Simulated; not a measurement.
Theory: DFT PBE, scalar-relativistic, plane waves, PAW. The final run on the 6-atom cell used 420 eV, a Γ-centred 12×10×6 mesh, 0.10 eV smearing and no spin polarisation.

Formation energies are uncorrected and refer to the elements' standard structures at the same level.

Question: Suggest a trial structure for an orthorhombic metal with formula Ti₂C, with a formation energy near −0.62 eV/atom and about 13 Å³ per atom, in a cell of 6 atoms.

Answer: Ti₂C, space group Pmmn (No. 59). Ti on its first site has 2 C at 2.08 Å, 1 Ti at 2.88 Å and 11 Ti at 3.07–3.18 Å; around Ti on its second site lie 4 C at 2.14–2.15 Å and 12 Ti at 2.88–3.18 Å; around C lie 6 Ti at 2.08–2.15 Å.

```
Ti C
1.0
     3.07646    0.00000    0.00000
     0.00000    4.27475    0.00000
     0.00000    0.00000    6.05943
Ti C
4 2
Direct
  0.00000 0.50000 0.63213
  0.00000 0.50000 0.10744
  0.50000 0.00000 0.36787
  0.50000 0.00000 0.89256
  0.50000 0.50000 0.86272
  0.00000 0.00000 0.13728
```

The volume per atom is 13.28 Å³ and the density is 4.49 g/cm³. The energy over the elements is −0.62 eV/atom and the gap on the 12×10×6 mesh of the 6-atom cell is 0 eV (a metal).

The structure comes from a generated guess, relaxed at this level; another structure or a mixture of phases may lie lower. The answer needn't be unique; the calculation gave this one.

The reference form of C is held partly by dispersion forces, which this level lacks. A structure relaxed within its symmetry needn't be a true minimum.

Wall time of the runs with 6 atoms in the input, where recorded: PBE single point (2 runs), 1.4 to 6.2 s each; PBE cell relaxation, 13 s. They ran on 4 threads of Arm Neoverse V2. Launch command: `dft run input.yaml --threads 4 --pin off --max-ram 8192MiB --backend cpu --events-out ev --progress --plain --runs-dir out`. The times give a sense of scale, and aren't a controlled comparison. The hosts were shared with other jobs. The program was a development build.
